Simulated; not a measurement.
Computed with an electronic-structure code, DFT PBE, scalar-relativistic, plane waves, PAW. All cells share a 420 eV cutoff and Γ-centred k meshes spaced at most about 0.3 Å⁻¹ (about 0.25 or finer for metals, 2π included). No spin polarisation in the final relaxations.

These are static total energies at zero pressure. All come from trial cells, and lower structures may exist.

Question: Order these relaxed structures of AsPt by energy, lowest first, with the energy over the lowest of them.
A.

```xyz
2
Lattice="0.0000 2.8125 2.8125 2.8125 0.0000 2.8125 2.8125 2.8125 0.0000" Properties=species:S:1:pos:R:3 pbc="T T T"
As    0.0000    0.0000    0.0000
Pt    4.2188    4.2188    4.2188
```

B.

```xyz
2
Lattice="3.2221 0.0000 0.0000 0.0000 3.2221 0.0000 0.0000 0.0000 3.2221" Properties=species:S:1:pos:R:3 pbc="T T T"
As    0.0000    0.0000    0.0000
Pt    1.6111    1.6111    1.6111
```

Answer: A (0 meV/atom), B (131 meV/atom). Forms: A zinc blende type, F-43m; B caesium chloride type, Pm-3m. Counting As atoms around Pt (those within 1.25 times the shortest such distance or 1.15 times the sum of covalent radii, 1.27 where that leaves under three): A has Pt 4; B has Pt 8.

These runs have no spin–orbit coupling, which can matter for Pt. A magnetic state wasn't ruled out in cells without spin, among them F-43m, Pm-3m. Cells relaxed within their symmetry can be saddle points. Some structure types and database cells were kept out of the candidates from the start, so a known form may be missing.

Run times: of two of the runs behind this (PBE cell relaxation; inputs of 2 atoms), the shorter needed 66 s of wall time and the longer 2.4 min, on one thread of Arm Neoverse N1. Launch command: `dft run input.yaml --threads 1 --pin off --max-ram 2560MiB --backend cpu --events-out ev --progress --plain --runs-dir out`. The hosts were shared, and the program was a development build.
